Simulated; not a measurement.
Core-level photoemission in HBr

Cell: an entry of the Crystallography Open Database (COD), its atoms then relaxed with PBE in this cell, repeated to a supercell; a hole's nearest image is 7.8 Å away.

Space group Cmc2_1 (No. 36); a = 6.1200, b = 5.4400, c = 5.6140 Å.

| site | Wyckoff | site symmetry | x | y | z |
| --- | --- | --- | --- | --- | --- |
| H1 | 4a | m.. | 0.5000 | 0.5472 | 0.3169 |
| Br9 | 4a | m.. | 0.5000 | 0.7352 | 0.5041 |

One atom of each set is listed; the run and its k-mesh use a cell of 16 atoms with edges of 7.82, 7.82, 8.30 Å.

Method: Kohn–Sham DFT, PBE, plane waves and PAW, scalar-relativistic, 420 eV cutoff, Γ-centred 3×3×3 k-points, fixed occupations.

Each value is a total-energy difference between the cell with one core hole and the ground state (ΔSCF), counted from the top of the valence band. The valence electrons get no spin in the cell with the hole, so they can't polarise against the unpaired core electron; that puts absolute values high, by some tenths of an eV and in some cases by about 1 eV. The periodic images are corrected with the calculated ε∞ = 2.35, 2.79, 3.08.

(1) What binding energies does the calculation give for Br 3d?

The program doubts some values: the potential far from the hole hasn't levelled off. Absolute PBE values can be off by an eV or more. Multiplets, satellites and widths aren't calculated.

## Answers

(1) 

```
 line  atom    first shell  E_B (eV)  j = l + ½ / j = l − ½ (eV)
Br 3d     9  1 H at 1.47 Å      68.2                 67.8 / 68.9
```

For p, d and f shells E_B is the weighted mean of the two lines, whose splitting comes from the free atom's Dirac orbitals.

The run behind this (16 atoms in its input) took 32 s of wall time on one thread of Arm Neoverse V2. Command: `dft run input.yaml --threads 1 --pin off --max-ram 2560MiB --backend cpu --events-out ev --progress --plain --runs-dir out`. The host was shared, and the program was a development build.
